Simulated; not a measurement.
The elements of this relaxed trial crystal are hidden behind letters.

```
lattice vectors (Å)
   2.1119    1.2193   12.1025
  -2.1119    1.2193   12.1025
   0.0000   -2.4386   12.1025
fractional positions
X 0.5000 0.5000 0.5000
Z 0.0823 0.0823 0.0823
Z 0.9177 0.9177 0.9177
Z 0.3040 0.3040 0.3040
Z 0.6960 0.6960 0.6960
Q 0.2362 0.2362 0.2362
Q 0.7638 0.7638 0.7638
Q 0.0000 0.0000 0.0000
```

Computed with DFT PBE, scalar-relativistic, plane waves, PAW. Settings of the last relaxation (8-atom cell): 420 eV, 12×12×12 k points, Gaussian smearing of 0.10 eV, no spin polarisation.

| Quantity | Value |
| --- | --- |
| Space group | R-3m (No. 166) |
| Conventional cell | a = 4.224 Å, c = 36.307 Å |
| Volume per atom | 23.37 Å³ |
| Density | 5.08 g/cm³ |
| Formation energy | −0.28 eV/atom |
| Gap on the 12×12×12 mesh of the 8-atom cell | 0 eV (the bands overlap slightly) |

Energies are uncorrected and count from the elements' standard states at the same level.

Q: X is an s-block element of period 5, Z is a d-block element of period 4 and Q is a p-block element of period 4. Which elements are they?

A: X = Rb, Z = Zn, Q = As, so the formula is RbZn4As3. Density times volume gives a mean mass of 5.08 × 23.37/1.6605 = 71.5 u per atom, and this set has 71.5 u. Rb is surrounded by 6 As at 3.51 Å and 6 Zn at 3.91 Å; Zn on its first site has 3 As at 2.50 Å, 1 As at 2.99 Å, 3 Zn at 3.11 Å and 3 Rb at 3.91 Å; As on a site of symmetry 3m is surrounded by 4 Zn at 2.46–2.50 Å and 3 Rb at 3.51 Å; 2 more sites not described. Other sets within the hints have nearly the same mass, so mass alone doesn't settle it; this one was computed.

The zero gap may come from the functional, which often closes small gaps, or the cell may be a true semimetal. A structure relaxed within its symmetry needn't be a true minimum. Another cell of the same search, in P4/mmm, lies 17 meV/atom lower, so this cell isn't the stable form at this level.

Time and hardware: 3 of the runs behind this (PBE cell relaxation; inputs of 8 atoms) took 91 s to 18 min of wall time each, on one thread of Arm Neoverse V1. Launch command: `dft run input.yaml --threads 1 --pin off --max-ram 2560MiB --backend cpu --events-out ev --progress --plain --runs-dir out`. The hosts were shared with other jobs. The program was a development build.
